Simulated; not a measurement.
## 5 guesses for HfPdSe₂ and where they end

These are results of DFT PBE, scalar-relativistic, plane waves, PAW, not measurements. All cells share a 420 eV cutoff and Γ-centred k meshes spaced at most about 0.3 Å⁻¹ (about 0.25 or finer for metals, 2π included). No spin polarisation in the final relaxations.

Each guess was relaxed in cell and atoms at zero pressure, within the symmetry of its start. All energies are static (0 K, no zero-point motion). Coordination counts Se atoms around Hf and Pd (those within 1.25 times the shortest such distance or 1.15 times the sum of covalent radii).

```
guess     made from  start group  V start (Å³/atom)  end group  V end (Å³/atom)  coordination at the end  gap on mesh (eV)  E over the lowest end (meV/atom)
    1    LiVS2 type        P-3m1               19.1      P-3m1             20.0               Hf 6, Pd 6                 0                                 0
    2   FeCuS2 type        P-4m2               23.0      P-4m2             25.5               Hf 4, Pd 4                 0                               218
    3   HfZrC2 type       P4/mmm               18.7     P4/mmm             19.9               Hf 6, Pd 6                 0                               236
    4   random cell       P4/mmm               27.8          ?                ?                        ?                 ?                                 ?
    5  TaInSe2 type        P-6m2               21.0      P-6m2             20.1               Hf 6, Pd 6                 0                               125
```

Guess 4 as it starts:

```xyz
4
Lattice="4.0260 0.0000 0.0000 0.0000 4.0260 0.0000 0.0000 0.0000 6.8728" Properties=species:S:1:pos:R:3 pbc="T T T"
Hf    2.0130    2.0130    3.4364
Pd    2.0130    2.0130    0.0000
Se    0.0000    0.0000    3.4364
Se    0.0000    0.0000    0.0000
```

Task: Fill in the missing row: what does this guess relax into, and where does it rank?

Result: It ends in space group P4/mmm (No. 123), with a = 3.779 Å, c = 5.750 Å, 20.5 Å³/atom and no gap. It lies 0.56 eV/atom over the lowest end, above guess 3 and so the highest of the set. Counting Se atoms around Hf and Pd, this end has Hf 4, Pd 4 and the lowest (guess 1) has Hf 6, Pd 6.

```
CELL_PARAMETERS angstrom
3.77887 0.00000 0.00000
0.00000 3.77887 0.00000
0.00000 0.00000 5.75005
ATOMIC_POSITIONS crystal
Hf 0.50000 0.50000 0.50000
Pd 0.50000 0.50000 0.00000
Se 0.00000 0.00000 0.50000
Se 0.00000 0.00000 0.00000
```

The zero of energy is the elements' standard structures at the same level; no fitted shifts are applied.

Task: Is the lowest end bound against the elements?

Result: Yes: its formation energy is −0.84 eV/atom. A negative formation energy is needed for stability but isn't enough: competing phases decide.

Spin–orbit coupling, which can matter for Hf, is left out. The zero gap of P-3m1 may come from the functional, which often closes small gaps, or the cell may be a true semimetal. The reference form of Se is held partly by dispersion forces, which this level lacks. Cells relaxed within their symmetry can be saddle points. A lower structure may well exist outside this small set. Some candidate types were left out of the draw beforehand, so a known form may be missing.

Time and hardware: 5 of the runs behind this (PBE cell relaxation; inputs of 4 atoms) took 93 s to 4.5 min of wall time each (median 3.3 min), on one thread of Intel Xeon at 2.7 GHz. Launch command: `dft run input.yaml --threads 1 --pin off --max-ram 2560MiB --backend cpu --events-out ev --progress --plain --runs-dir out`. The hosts were shared with other jobs. The program was a development build.
